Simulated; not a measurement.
Computed with DFT PBE, scalar-relativistic, plane waves, PAW. Settings: cutoff 420 eV, Γ-centred meshes spaced at most about 0.3 Å⁻¹, and about 0.25 Å⁻¹ or finer for metals (2π included), Gaussian smearing. No spin polarisation in the final relaxations.

Temperature and zero-point effects are left out. All come from trial cells, and lower structures may exist.

Question: These unrelaxed guesses for In2Se3 are each relaxed within their symmetry. Order them by the energy at which they end, lowest first.
A.

```
In Se
1.0
     3.88986    0.00000    0.00000
     0.00000    5.38705    0.00000
     0.00000    0.00000    6.58542
In Se
2 3
Cartesian
  1.9449 0.0000 3.2927
  0.0000 0.0000 3.2927
  1.9449 0.0000 1.3293
  1.9449 0.0000 5.2561
  0.0000 0.0000 0.0000
```

B.

```
In Se
1.0
     5.24751    0.00000    0.00000
     0.00000    5.24751    0.00000
     0.00000    0.00000    5.24751
In Se
2 3
Cartesian
  2.6238 2.6238 2.6238
  0.0000 0.0000 0.0000
  0.0000 2.6238 2.6238
  2.6238 0.0000 2.6238
  2.6238 2.6238 0.0000
```

C.

```
In Se
1.0
     5.10388    0.00000    0.00000
    -2.55194    4.42009    0.00000
     0.00000    0.00000    6.49859
In Se
2 3
Direct
  0.33333 0.66667 0.33562
  0.66667 0.33333 0.33562
  0.33333 0.66667 0.66185
  0.66667 0.33333 0.66185
  0.00000 0.00000 0.61133
```

Answer: C (ends in P6/mmm, 0 meV/atom), B (ends in Pm-3m, 27 meV/atom), A (ends in Pmmm, 201 meV/atom). Even the lowest end lies +0.08 eV/atom against the elements.

A magnetic state wasn't ruled out in cells without spin, among them P6/mmm, Pm-3m, Pmmm. Cells relaxed within their symmetry can be saddle points. The part of the Crystallography Open Database at hand lists In2Se3 in space groups No. 160, 166, 169; no cell shown has one of them. Some types were kept out of the candidates beforehand, so the set may lack a known form.

Run times: 3 of the runs behind this (PBE cell relaxation; inputs of 5 atoms) took 19 s to 3.7 min of wall time each, on one thread of AMD EPYC 7R13 (Zen 3). Launch command: `dft run input.yaml --threads 1 --pin off --max-ram 2560MiB --backend cpu --events-out ev --progress --plain --runs-dir out`. The hosts were shared, so the times are rough. The program was a development build.
